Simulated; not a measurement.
## What DFT gives for TiO2

```xyz
6
Lattice="4.3015 0.0000 0.0000 0.0000 4.3015 0.0000 0.0000 0.0000 2.8929" Properties=species:S:1:pos:R:3 pbc="T T T"
Ti    0.0000    0.0000    0.0000
Ti    2.1507    2.1507    1.4465
O     1.3210    1.3210    0.0000
O     0.8298    3.4717    1.4465
O     2.9805    2.9805    0.0000
O     3.4717    0.8298    1.4465
```

The numbers come from plane-wave PAW DFT: r2SCAN, spin-orbit coupling, 500 eV, 5×5×8 Γ-centred k points, gaussian occupations (width 0.0287 eV). Nothing was relaxed.

The state carries no moments; the state need not be the lowest.

(1) Which orbitals make up the band edges?

(2) Is the cell too large or too small?

(3) How is the charge shared?

(4) What is the band gap?

(5) Where is the largest force?

Origin: a known structure type with other elements, at an estimated volume, so it need not be a known compound. Caveats: atoms or cell far from equilibrium.

Answers

(1) Within 0.7 eV of the edges, the states project mainly on O p (97 %) below the gap and on Ti d (92 %) above it.

(2) The pressure is 51.5 GPa (compression positive), so with the atoms held at these fractions the cell would first expand; the forces are large, so a full relaxation may end otherwise. The principal stresses 50.3, 52.1, 52.1 GPa differ, so its shape would change too.

(3) Bader charges in e: Ti +2.38, O -1.19. In the mean Ti gives up most and O takes most.

(4) The gap is 2.63 eV, indirect (the least direct gap found is 2.67 eV).

(5) The largest is on O3 (and as large on other atoms): 1.09 eV/Å, components (-0.77, -0.77, 0.00). It makes 129° with the line to a nearest neighbour, Ti2 at 1.86 Å.

Cost: the run behind this (6 atoms in its input) needed 1.9 min on 2 threads (processor not recorded). The program was a development build.
